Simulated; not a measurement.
input.yaml

```yaml
crystal:
  lattice:
    - [2.1706020527, 1.2531976795, 3.8710910875]
    - [-2.1706020527, 1.2531976795, 3.8710910875]
    - [0.0, -2.5063953589, 3.8710910875]
  atoms:
    - { symbol: Sb, position: [0.2313018333, 0.2313018333, 0.2313018333] }
    - { symbol: Sb, position: [0.7686981667, 0.7686981667, 0.7686981667] }
hamiltonian:
  xc: r2scan
  pseudopotentials:
    kind: paw
    paw:
      Sb: "pseudopotentials/Sb.paw"
basis:
  ecutwfc: 500
  fft_grid_basis: typed
kpoints:
  mp_grid: { grid: [2, 2, 2], shift: [0, 0, 0] }
magnetization:
  spin_polarized: false
scf:
  occupations: { method: fermi_dirac, width: 0.1 }
  lower_state_search: "off"
output:
  stress: true
```

Output

```
Engine: dft, aarch64-unknown-linux-gnu
Pseudopotentials: kind: paw
Pseudopotential: Sb, paw, valence charge 15, recommended cutoff 500 eV (meta_gga) 
Functional definition: r2SCAN
  parameter k0 = 0.174
  parameter k1 = 0.065
  parameter a1 = 4.9479
  exchange = r2scan_x(k0 = k0, k1 = k1, a1 = a1)
  correlation = r2scan_c
Crystal: 2 atoms, lattice volume = 63.181 Å³
Basis set: ecut = 500 eV, 1593 PW (Γ), exchange–correlation on 144×144×144 points (64 copies of the dense FFT grid, shifted against one another)
Bands: 19, of which v1, the nominal top of the filled ones, is band 15 counted from 1 (14 counted from 0)
Symmetry: 12 space group operations
Space group: R-3m (ITA 166), of the structure as read, at distance tolerance 4.0e-5 Å
k-points: 4 of 8
Non-local potential: Sb, projectors of the file, l = 0: 2, l = 1: 2, l = 2: 2, l = 3: 2
PAW form: soft (Blöchl's): semilocal exchange-correlation on the pseudo side does not see the compensation charge
PAW frozen core: Sb, regenerated for the run's functional (the file was generated under x = pbe(κ = 0.804, μ = 0.2195149727645171), c = pbe(β = 0.06672455060314922))
PAW one-centre angular grid: Sb, 590 points (default); XC on 160 Gauss nodes
Initial density: superposition of atomic densities (neutral atoms: chi_scale 0, normalization atom), corrected by the library's trained network
Initial wavefunctions: pseudopotential atomic-orbital guess
Functional: x = r2scan, c = r2scan; τ floored in thin density (d = 2e-4 eV/Å³)
SCF iter   1: F=-12996.518131 eV  HF=-12996.537421 eV  |F-HF|=1.93e-2  |Δ(HF+E_count)|=         —  Δρ=9.87e-3  dr2=1.10e-1  dr2_τ=3.00e-3  ethr=1.77e-3  ⟨swp⟩=5.8  Hψ=409  notcnv=0
SCF iter   2: F=-12996.547049 eV  HF=-12996.550316 eV  |F-HF|=3.27e-3  |Δ(HF+E_count)|=   1.29e-2  Δρ=6.04e-3  dr2=2.35e-2  dr2_τ=6.65e-4  ethr=3.65e-4  ⟨swp⟩=3.2  Hψ=201  notcnv=0
SCF iter   3: F=-12996.551308 eV  HF=-12996.551338 eV  |F-HF|=3.01e-5  |Δ(HF+E_count)|=   1.02e-3  Δρ=2.26e-3  dr2=3.77e-3  dr2_τ=1.87e-4  ethr=7.83e-5  ⟨swp⟩=2.0  Hψ=147  notcnv=0
SCF iter   4: F=-12996.552116 eV  HF=-12996.552076 eV  |F-HF|=3.94e-5  |Δ(HF+E_count)|=   7.38e-4  Δρ=4.31e-4  dr2=4.64e-5  dr2_τ=5.11e-6  ethr=1.26e-5  ⟨swp⟩=2.0  Hψ=108  notcnv=0
SCF iter   5: F=-12996.552120 eV  HF=-12996.552113 eV  |F-HF|=6.79e-6  |Δ(HF+E_count)|=   3.69e-5  Δρ=1.46e-4  dr2=6.71e-6  dr2_τ=1.86e-7  ethr=1.55e-7  ⟨swp⟩=3.0  Hψ=151  notcnv=0
SCF iter   6: F=-12996.552122 eV  HF=-12996.552122 eV  |F-HF|=3.13e-7  |Δ(HF+E_count)|=   8.74e-6  Δρ=2.33e-5  dr2=2.42e-7  dr2_τ=1.02e-8  ethr=2.24e-8  ⟨swp⟩=2.0  Hψ=99  notcnv=0
SCF iter   7: F=-12996.552122 eV  HF=-12996.552122 eV  |F-HF|=4.34e-9  |Δ(HF+E_count)|=   4.15e-7  Δρ=5.14e-6  dr2=1.25e-8  dr2_τ=3.83e-10  ethr=3.33e-10  ⟨swp⟩=5.0  Hψ=284  notcnv=0
SCF 1 converged in 7 iterations: F = -12996.552122 eV  dr2 = 1.25e-8
SCF converged after 7 iterations
Free energy (F): -12996.552122 eV
Harris-Foulkes:  -12996.552122 eV  (|F-HF|=4.34e-9)
Internal energy: -12996.471505 eV  (E = F + TS)
E sigma→0 (E₀):  -12996.511814 eV
Entropy (-TS):   -0.080617 eV (-40.309 meV/atom)
Fermi energy:    9.303654 eV
--- Per-component energies (eV) ---
  E_band       = -369.687117
  E_kinetic    = 415.262074
  E_local      = -3284.056055  (includes V_loc(G=0)·N_el)
  E_nonlocal   = 726.267654
  E_hartree    = 1489.147998
  E_xc         = -254.715605
  E_vxc        = -205.449248  (∫ρ·V_xc dr)
  E_paw        = -9203.981056  (= ΣΔE_a)
  E_vpaw       = -1013.815366  (= ΣTr[D̂ρ^β])
  E_aug_tail   = -0.000001  (compensation charges beyond the density's cutoff)
  E_vtau       = 13.805518  (kinetic-family band-sum trace: ∫τ·v_τ [+ j·A + Jᵃ·Aᵃ] dr)
  E_ewald      = -2885.408587
  E_core_change = 1.012074  (= ΣΔE_core)
  E_smearing   = -0.080617  (= −TS)
  E_closure    = -0.000000  (closes the sum)
  Σ components = -12996.552122   (vs F -12996.552122, Δ=0.00e0)
--- Stress (GPa, compression-positive) ---
        6.677948       0.000000      -0.000000
        0.000000       6.677948      -0.000000
        0.000000      -0.000000       5.519268
  P = ⅓ Tr σ = 6.2917 GPa (62.917 kbar)
```

Command:

```sh
dft run input.yaml --threads 2 --pin off --max-ram 5120MiB --backend cpu --events-out ev --progress --plain --runs-dir out
```

On 2 threads of Arm Neoverse N1 (shared host) this took about 2.7 s of wall time and 5 s of CPU time, with 0.47 GiB at the peak.
